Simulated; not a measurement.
# Ge, beta-Sn type: geometry optimisation

Computed with an electronic-structure code, DFT, RPBE, plane waves (420 eV) with PAW, scalar-relativistic. The PAW files were generated under PBE, with cores re-solved for the functional.

k-point mesh 12×12×9, Fermi-Dirac smearing 0.1 eV, no spin polarisation. Cell and atoms relax.

Starting structure:

```cif
data_structure
_symmetry_space_group_name_H-M 'P 1'
_symmetry_Int_Tables_number 1
_cell_length_a 4.0093
_cell_length_b 4.0093
_cell_length_c 4.0093
_cell_angle_alpha 97.454
_cell_angle_beta 97.454
_cell_angle_gamma 137.779
_cell_volume 40.40
loop_
_atom_site_label
_atom_site_type_symbol
_atom_site_fract_x
_atom_site_fract_y
_atom_site_fract_z
_atom_site_occupancy
Ge1 Ge 0.00000 0.00000 0.00000 1
Ge2 Ge 0.75000 0.25000 0.50000 1
```

Task: What cell does the relaxation end in?

Result: C2/c with a = 5.238 Å, c = 2.888 Å (c/a = 0.551); 19.80 Å³ per atom against 20.20 at the start (-2.0 %).

Task: How much energy does the relaxation gain?

Result: 2.1 meV per atom.

The k-point mesh keeps fewer symmetry operations than the starting structure has, so the cell can leave it.

The RPBE relaxation behind this (2 atoms in its input) took 23 s of wall time on 2 threads (processor not recorded). The program was a development build.
